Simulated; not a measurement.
## LiAlGeO4 — ²⁷Al NMR of the central transition

Cell: a structure deposited in the COD whose atoms were relaxed with PBE, the cell held.

Space group R-3:H (No. 148); a = 13.7680, c = 9.1920 Å, γ = 120.00°.

```csv
site,Wyckoff,site symmetry,x,y,z
Li,18f,1,0.2090,0.1865,0.2597
Al,18f,1,0.2111,0.1948,0.5804
Ge,18f,1,0.5520,0.8622,0.5829
O19,18f,1,0.2191,0.1201,0.4338
O25,18f,1,0.5434,0.7812,0.7393
O31,18f,1,0.0022,0.6693,0.5933
O37,18f,1,0.2041,0.1267,0.7503
```

One atom of each set is listed; the run and its k-mesh use a cell of 42 atoms with edges of 8.52, 8.52, 8.52 Å.

Computed with an electronic-structure code: DFT, r2SCAN, plane waves and PAW, scalar-relativistic, 500 eV cutoff, Γ-centred 3×3×3 k-points, Fermi–Dirac smearing 0.02 eV.

²⁷Al has I = 5/2 and Q = 146.6 mb (Pyykkö 2018); at 35.2 T its Larmor frequency is ν₀ = 390.8 MHz. Only the quadrupole interaction is simulated: positions count from each site's isotropic chemical shift, and J coupling is left out, as are shift anisotropy and dipolar coupling, which fast spinning averages.

(1) What does the ²⁷Al spectrum (fast magic-angle spinning) show for each site?

Results:

(1) 

```csv
site,first shell,C_Q (MHz),η,P_Q (MHz),δ_QIS (ppm),breadth (kHz)
Al,4 O at 1.73–1.80 Å,-6.19,0.91,6.99,-1.92,1.67
```

δ_QIS = −(ν_Q²/30ν₀²)[I(I+1) − 3/4](1 + η²/3) × 10⁶ ppm with ν_Q = 3|C_Q|/[2I(2I−1)]; it falls as 1/B₀² in ppm, and the breadth as 1/B₀ in kHz.

The largest force is 0.5 eV/Å, so the atoms aren't at the calculated equilibrium and relaxing them would move these values. With these PAW files V_zz is typically within 2 to 3 % of all-electron values, but misses above 10 % occur on Al.

Cost: the run behind this (42 atoms in its input) needed 78 s on one thread of Intel Xeon Platinum 8488C (Sapphire Rapids). The command was `dft run input.yaml --threads 1 --pin off --max-ram 3072MiB --backend cpu --events-out ev --progress --plain --runs-dir out`. The host was shared with other jobs. The program was a development build.
